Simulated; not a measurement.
Input

```yaml
crystal:
  lattice:
    - [-3.3098293414, 3.3098293414, 1.8071668204]
    - [3.3098293414, -3.3098293414, 1.8071668204]
    - [3.3098293414, 3.3098293414, -1.8071668204]
  atoms:
    - { symbol: Na, position: [0.0, 0.0, 0.0] }
    - { symbol: Na, position: [0.75, 0.25, 0.5] }
hamiltonian:
  xc: lda
  pseudopotentials:
    kind: paw
    paw:
      Na: "pseudopotentials/Na.paw"
basis:
  ecutwfc: 420
  fft_grid_basis: typed
kpoints:
  mp_grid: { grid: [10, 10, 7], shift: [0, 0, 0] }
magnetization:
  spin_polarized: false
scf:
  occupations: { method: fermi_dirac, width: 0.1 }
relax:
  max_steps: 60
  f_tol: 0.01
  cell: {}
output:
  write_density: true
  write_potential: true
  elf: true
  volumetric_format: npy
```

and its output:

```
Warning: the record states the generating functional pbe (its physics header spells it `PBE`), which answers neither for hamiltonian.xc's functional nor for the lda family's — results may be inconsistent (PPs are generated against a specific XC)
Warning: crystal.symmetry: narrowed to the stabiliser of the k-point mesh — unitary ops 16 → 4; excluded 12 operations that carry a point of the 10×10×7 mesh (shift [0, 0, 0]) off the mesh (the run samples exactly the mesh kpoints.mp_grid names, as under crystal.symmetry.detect: false, and its converged state has the mesh's symmetry, not the crystal's; ε∞, the Born charges and the force constants of a linear response (`dielectric:` by the response, `phonons.method: dfpt`) are averaged over those of the crystal's operations that the state keeps within a tolerance, where `mesh_tensors`, `unaveraged_element` or `gamma_mean_max_change_ev_ang2` stands beside them; a row that `dielectric.field_direction` solves alone is averaged likewise, with nothing beside; a Γ-centred mesh of equal divisions is mapped onto itself by every operation and keeps the whole group, as does a half-shifted one under kpoints.further_shifts: images)
Engine: dft, x86_64-unknown-linux-gnu
Pseudopotentials: kind: paw
Pseudopotential: Na, paw, valence charge 9, recommended cutoff 420 eV (normal) 
Functional definition: SPW92
  exchange = slater_x
  correlation = pw_c
Crystal: 2 atoms, lattice volume = 79.190 Å³
Basis set: ecut = 420 eV, 1559 PW (Γ)
Bands: 13, of which v1, the nominal top of the filled ones, is band 9 counted from 1 (8 counted from 0)
Symmetry: 4 space group operations
k-points: 196 of 700
Non-local potential: Na, projectors of the file, l = 0: 3, l = 1: 2, l = 2: 1
PAW form: soft (Blöchl's): semilocal exchange-correlation on the pseudo side does not see the compensation charge
PAW frozen core: Na, regenerated for the run's functional, and the local potential with it (the file was generated under x = pbe(κ = 0.804, μ = 0.2195149727645171), c = pbe(β = 0.06672455060314922))
PAW one-centre angular grid: Na, 110 points (default); XC on 64 Gauss nodes
Initial density: superposition of atomic densities (neutral atoms: chi_scale 0, normalization atom), corrected by the library's trained network
Initial wavefunctions: pseudopotential atomic-orbital guess
Functional: x = slater, c = lda
SCF iter   1: F=—  HF=-2933.056239 eV  |F-HF|=—  |Δ(HF+E_count)|=         —  Δρ=4.98e-3  dr2=8.49e-3  ethr=1.77e-3  ⟨swp⟩=4.2  Hψ=12954  notcnv=0
SCF iter   2: F=—  HF=-2933.049068 eV  |F-HF|=—  |Δ(HF+E_count)|=   7.17e-3  Δρ=1.50e-3  dr2=1.01e-3  ethr=4.72e-5  ⟨swp⟩=2.0  Hψ=5700  notcnv=0
SCF iter   3: F=—  HF=-2933.048874 eV  |F-HF|=—  |Δ(HF+E_count)|=   1.95e-4  Δρ=3.18e-4  dr2=9.74e-5  ethr=5.61e-6  ⟨swp⟩=2.2  Hψ=4328  notcnv=0
SCF iter   4: F=—  HF=-2933.048962 eV  |F-HF|=—  |Δ(HF+E_count)|=   8.79e-5  Δρ=1.25e-4  dr2=9.76e-6  ethr=5.41e-7  ⟨swp⟩=2.9  Hψ=4429  notcnv=0
SCF iter   5: F=—  HF=-2933.048964 eV  |F-HF|=—  |Δ(HF+E_count)|=   2.51e-6  Δρ=1.07e-4  dr2=4.38e-6  ethr=5.42e-8  ⟨swp⟩=2.0  Hψ=4326  notcnv=0
SCF iter   6: F=—  HF=-2933.048960 eV  |F-HF|=—  |Δ(HF+E_count)|=   3.65e-6  Δρ=2.64e-5  dr2=3.08e-7  ethr=2.43e-8  ⟨swp⟩=2.0  Hψ=4116  notcnv=0
SCF iter   7: F=-2933.048960 eV  HF=-2933.048960 eV  |F-HF|=1.11e-8  |Δ(HF+E_count)|=   2.35e-7  Δρ=4.13e-6  dr2=8.68e-9  ethr=5.56e-10  ⟨swp⟩=7.0  Hψ=14158  notcnv=0
SCF 1 converged in 7 iterations: F = -2933.048960 eV  dr2 = 8.68e-9
relax step   1: F+E_penalty+E_count = -2933.04896014 eV  Δ(F+E_penalty+E_count) = +0.000e0 eV  max|allowed force component| = 4.819e-6 eV/Å  Δτ_max = 0.0000 Å  P = -0.833 GPa  Ω = 79.190 Å³  (7 SCF iters, dr2 threshold 1.00e-7 eV, accepted)
...
SCF iter   2: F=—  HF=-2933.217668 eV  |F-HF|=—  |Δ(HF+E_count)|=   1.53e-4  Δρ=2.10e-4  dr2=6.31e-7  ethr=1.37e-8  ⟨swp⟩=1.0  Hψ=2548  notcnv=0
SCF iter   3: F=—  HF=-2933.217721 eV  |F-HF|=—  |Δ(HF+E_count)|=   5.25e-5  Δρ=8.92e-7  dr2=2.56e-10  ethr=3.51e-9  ⟨swp⟩=1.0  Hψ=2548  notcnv=0
SCF iter   4: F=—  HF=-2933.217721 eV  |F-HF|=—  |Δ(HF+E_count)|=  6.48e-10  Δρ=2.62e-7  dr2=7.67e-11  ethr=1.00e-12  ⟨swp⟩=6.6  Hψ=13005  notcnv=0
SCF iter   5: F=-2933.217721 eV  HF=-2933.217721 eV  |F-HF|=4.55e-13  |Δ(HF+E_count)|=  1.27e-11  Δρ=5.80e-8  dr2=3.33e-12  ethr=1.00e-12  ⟨swp⟩=3.8  Hψ=9741  notcnv=0
SCF 18 converged in 5 iterations: F = -2933.217721 eV  dr2 = 3.33e-12
relax step  18: F+E_penalty+E_count = -2933.21772103 eV  Δ(F+E_penalty+E_count) = -7.142e-5 eV  max|allowed force component| = 2.365e-4 eV/Å  Δτ_max = 0.0000 Å  P = +0.011 GPa  Ω = 66.931 Å³  stress off target by 2.37e-2 GPa  SCF on the basis re-selected at this cell (its energy is not comparable with the rows above)  (5 SCF iters)
basis re-selected at this cell: Δ(F+E_penalty+E_count) = -7.142e-5 eV, ΔP = +0.005 GPa vs the last step (what re-selecting the basis moved, of the pressure what is left beyond the Pulay correction that the steps carried, after the strain that the cell walked since its last selection, with what the two solves' SCF thresholds leave and, on support functions, any second-order correction that the steps lacked; it is no measure of the basis error at this ecutwfc). This SCF's stress stands 2.37e-2 GPa from its target on what of the cell is left free (relax.cell.stress_tol is 5.00e-2 GPa) and its largest allowed force component is 2.36e-4 eV/Å (relax.f_tol is 1.00e-2 eV/Å): within both
SCF converged after 5 iterations
Free energy (F): -2933.217721 eV
Harris-Foulkes:  -2933.217721 eV  (|F-HF|=4.55e-13)
Internal energy: -2933.190858 eV  (E = F + TS)
E sigma→0 (E₀):  -2933.204289 eV
Entropy (-TS):   -0.026863 eV (-13.432 meV/atom)
Fermi energy:    2.043976 eV
--- Per-component energies (eV) ---
  E_band       = -475.163140
  E_kinetic    = 240.488524
  E_local      = -2827.194989  (includes V_loc(G=0)·N_el)
  E_nonlocal   = 233.341768
  E_hartree    = 1028.256236
  E_xc         = -74.918540
  E_vxc        = -97.481592  (∫ρ·V_xc dr)
  E_paw        = -489.341661  (= ΣΔE_a)
  E_vpaw       = -80.829291  (= ΣTr[D̂ρ^β])
  E_aug_tail   = -0.000027  (compensation charges beyond the density's cutoff)
  E_ewald      = -1044.103949
  E_core_change = 0.281780  (= ΣΔE_core)
  E_smearing   = -0.026863  (= −TS)
  E_closure    = -0.000000  (closes the sum)
  Σ components = -2933.217721   (vs F -2933.217721, Δ=0.00e0)
--- Forces (eV/Å), atoms counted from 1 ---
  atom   1  Na     0.00023649    -0.00023649     0.00000000
  atom   2  Na    -0.00023649     0.00023649    -0.00000000
  max |Σ_I F_I| component: 5.42e-20 eV/Å
--- Stress (GPa, compression-positive) ---
        0.014749       0.002054      -0.008383
        0.002054       0.014749      -0.008383
       -0.008383      -0.008383       0.003351
  P = ⅓ Tr σ = 0.0109 GPa (0.109 kbar)
--- Band table (eV; the first three rows and the last of 196) ---
  k-point 0: bands = ["-50.3996", "-50.3963", "-22.9374", "-22.8938", "-22.8848", "-22.8842", "-22.8838", "-22.8835", "-1.4823", "2.4582", "2.8408", "12.5045", "12.9868"]
  k-point 1: bands = ["-50.3990", "-50.3960", "-22.9339", "-22.9009", "-22.8930", "-22.8883", "-22.8853", "-22.8826", "-1.1631", "2.7375", "3.1507", "9.3083", "12.1640"]
  k-point 2: bands = ["-50.3976", "-50.3956", "-22.9246", "-22.9167", "-22.9115", "-22.8950", "-22.8885", "-22.8848", "-0.2184", "3.5790", "4.0065", "6.2549", "9.5556"]
  k-point 195: bands = ["-50.3958", "-50.3958", "-22.9359", "-22.9359", "-22.8972", "-22.8971", "-22.8923", "-22.8921", "2.3049", "2.3115", "4.4399", "4.4469", "9.5589"]
--- Relaxed structure (16 steps of the walk, 15 accepted, 2 SCFs on fresh bases) ---
  F+E_penalty+E_count = -2933.21772103 eV   max|allowed force component| = 2.365e-4 eV/Å   (the final SCF, on the basis selected at the relaxed cell)
  cell:  # Å, volume = 66.9310 Å³
    - [-4.2623003972897795, 4.2719670683203805, 1.7587921151539934]
    - [4.2719670683203805, -4.2623003972897795, 1.7587921151539934]
    - [2.2247610719222544, 2.2247610719222544, -1.7410875894568782]
  atoms:
    - { symbol: Na, position: [0.0002158276331007172, -0.0002158276331007172, 0.0] }
    - { symbol: Na, position: [0.7497841723668992, 0.25021582763310074, 0.4999999999999999] }
```

Command:

```sh
dft run input.yaml --threads 2 --pin off --max-ram 5120MiB --backend cpu --events-out ev --progress --plain --runs-dir out
```

On 2 threads of Intel(R) Xeon(R) Platinum 8488C (Sapphire Rapids) (shared host) this took about 43 s of wall time and 83 s of CPU time.
